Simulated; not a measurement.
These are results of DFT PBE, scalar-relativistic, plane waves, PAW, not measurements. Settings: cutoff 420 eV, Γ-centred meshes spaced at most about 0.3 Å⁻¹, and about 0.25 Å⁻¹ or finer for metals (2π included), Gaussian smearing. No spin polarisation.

Temperature and zero-point effects are left out.

Two forms of W3C were relaxed alike.

1.

```cif
data_structure
_symmetry_space_group_name_H-M 'Pm-3m'
_symmetry_Int_Tables_number 221
_cell_length_a 4.1022
_cell_length_b 4.1022
_cell_length_c 4.1022
_cell_angle_alpha 90.000
_cell_angle_beta 90.000
_cell_angle_gamma 90.000
_cell_volume 69.03
loop_
_atom_site_label
_atom_site_type_symbol
_atom_site_symmetry_multiplicity
_atom_site_Wyckoff_symbol
_atom_site_fract_x
_atom_site_fract_y
_atom_site_fract_z
_atom_site_occupancy
W1 W 3 d 0.50000 0.00000 0.00000 1
C1 C 1 a 0.00000 0.00000 0.00000 1
```

2.

```cif
data_structure
_symmetry_space_group_name_H-M 'Cmcm'
_symmetry_Int_Tables_number 63
_cell_length_a 5.5565
_cell_length_b 14.4669
_cell_length_c 2.7780
_cell_angle_alpha 90.000
_cell_angle_beta 90.000
_cell_angle_gamma 90.000
_cell_volume 223.31
loop_
_atom_site_label
_atom_site_type_symbol
_atom_site_symmetry_multiplicity
_atom_site_Wyckoff_symbol
_atom_site_fract_x
_atom_site_fract_y
_atom_site_fract_z
_atom_site_occupancy
W1 W 4 c 0.50000 0.25753 0.25000 1
W2 W 8 g 0.23644 0.08638 0.25000 1
C1 C 4 c 0.00000 0.35597 0.25000 1
```

Question: Which would you expect to be lower, and how large is the difference?

Answer: Cell 2 is lower, by 0.69 eV/atom. Cell 1 has the anti-ReO3 type, space group Pm-3m (No. 221), 17.3 Å³/atom and no gap on its mesh; cell 2 has space group Cmcm (No. 63), 14.0 Å³/atom and no gap. The denser one is the lower, and pressure would at first widen the difference. Even the lower one lies +0.45 eV/atom against the reference forms of the elements (uncorrected), so neither is stable at this level. In cell 1, W is surrounded by 2 C at 2.05 Å and 8 W at 2.90 Å; around C lie 6 W at 2.05 Å. In cell 2, around W on a site of symmetry m2m lie 2 C at 2.15 Å, 12 W at 2.78–3.11 Å and 2 C at 3.12 Å; W on a site of symmetry m is surrounded by 2 C at 2.18 Å and 9 W at 2.63–2.96 Å; C is surrounded by 6 W at 2.15–2.18 Å. Both come from invented guesses. The lowest form computed isn't among them: it has space group R-3c (No. 167), 13.6 Å³/atom and lies 0.40 eV/atom below the best shown.

Spin–orbit coupling, which can matter for W, is left out. Cells relaxed within their symmetry can be saddle points. Some structure types and database cells were kept out of the candidates from the start, so a known form may be missing.
